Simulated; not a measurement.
# Gap and volume across the zincblende alloy of GaAs and GaP

Calculated with an electronic-structure code (density functional theory, PAW, plane waves); no spin–orbit coupling unless a column names it. Quasirandom and random supercells of 64 atoms; x is the share of GaP. The table shows one arrangement for each x. Volume and atoms (shape held) relaxed with PBEsol at the single k point (½, ½, ½); gaps are single points at Γ of the supercell, onto which other points of the small cell's zone fold.

An indirect band minimum needn't fold onto Γ of this cell; where it doesn't, the gap shown is wider than the crystal's.

```csv
x,volume per atom (Å³),HSE06 gap (eV)
0.125,22.41,1.58
0.312,21.92,1.83
0.375,21.76,1.88
0.500,21.43,2.03
0.750,20.80,2.16
0.875,20.49,2.20
```

**Question.** Cells of this size of pure GaAs and GaP have HSE06 gaps of 1.42 and 2.29 eV. What bowing b fits E(x) = (1 − x)E₀ + xE₁ − b·x(1 − x) to the rows shown?

**Answer.** With Δ the straight line less the computed gap and w = x(1 − x):

```csv
x,line (eV),Δ (eV),w
0.125,1.53,-0.05,0.109
0.312,1.69,-0.14,0.215
0.375,1.75,-0.13,0.234
0.500,1.85,-0.17,0.250
0.750,2.07,-0.09,0.188
0.875,2.18,-0.02,0.109
```

Least squares gives b = ΣwΔ/Σw² = -0.129/0.223 = -0.58 eV, with a residual of 0.02 eV (rms). A negative b is unusual for one kind of gap: it points to two kinds of gap, such as a direct and an indirect one, that cross along the series.

**Question.** Estimate the HSE06 gap and the volume of a cell at x = 0.438.

**Answer.** The fit gives (1 − 0.438) × 1.42 + 0.438 × 2.29 − (-0.58) × 0.246 = 1.94 eV. A straight line through the volumes, 22.72 − 2.56·x, gives 21.60 Å³. The run gave 1.91 eV and 21.60 Å³ per atom.

The gap widens with every step towards GaP, but much faster up to x = 0.500 than beyond it, while the volume shrinks almost linearly. This fits a change in the lowest conduction state. In GaAs it is the Γ state, antibonding and largely s-like. It rises quickly as the bonds shorten and as arsenic, whose 4s level is pulled down by the poorly screening 3d shell, gives way to phosphorus. In GaP the minimum lies near X, where the state has more p character and responds far less to either change. The deeper phosphorus 3p level also lowers the valence edge, which widens both kinds of gap.

The negative b is therefore best read as the imprint of a crossing, not as the intrinsic bowing of either branch, each of which probably bows the usual way. The parabola interpolates usefully but has no kink, so it can't locate the crossing. That would take the Γ and X weights of the band-edge states, which disorder can mix near the crossover.

Time and hardware: 20 of the runs behind this (inputs of 64 atoms) needed 3.8 to 66 s of wall time each (median 9.6 s), on one NVIDIA GB300 GPU, with 8 threads of Arm Neoverse V2. The hosts were shared, so the times are rough. The program was a development build.
